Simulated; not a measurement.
## How far is this In₄Sb₃As from the hull?

These are results of DFT PBE, scalar-relativistic, plane waves, PAW, not measurements. All cells share a 420 eV cutoff and Γ-centred k meshes spaced at most about 0.3 Å⁻¹ (about 0.25 or finer for metals, 2π included). No spin polarisation.

Formation energies are uncorrected and refer to the elements' standard structures at the same level.

Temperature and zero-point effects are left out. The k mesh leaves some 4 meV/atom of noise in the energy of each metallic cell. These runs have no spin–orbit coupling, which can matter for Sb. The reference form of As is held partly by dispersion forces, which this level lacks.

The competitors are the elements and 9 reference phases of this chemical system (from databases or known types, among them In2Sb, In2SbAs, In3As, In3Sb, In5Sb3, InAs, InSb, InSb3), relaxed at the same level; other known phases may be missing.

The candidate was reached from: Sb and As ordered on zinc blende sites.

Space group P-4m2 (No. 115). a = 4.617 Å, b = 4.617 Å, c = 13.030 Å, α = 90.00°, β = 90.00°, γ = 90.00°
```
atom  site  symmetry       x       y       z
  In    2g      2mm. 0.5000  0.0000  0.6293
  In    2g      2mm. 0.0000  0.5000  0.8873
  Sb    2f      2mm. 0.5000  0.5000  0.2418
  Sb    1d      -4m2  0.0000  0.0000  0.5000
  As    1a      -4m2  0.0000  0.0000  0.0000
```

Q: Where does it stand against these competitors?

A: Not stable. Its formation energy is -0.142 eV/atom. The lowest competing mixture at this composition is this:

```
phase      space group  source  share of atoms  ΔE_f (eV/atom)
 InAs  F-43m (No. 216)     COD          0.2500          -0.244
 InSb  F-43m (No. 216)     COD          0.7500          -0.128
```

The mixture lies at -0.157 eV/atom, and the candidate lies 15 meV/atom above it. The candidate matches no cell in the subsets of the Crystallography Open Database and the Materials Project at hand. Such a margin is small enough for a metastable phase. Whether it is a true minimum wasn't tested by phonons.
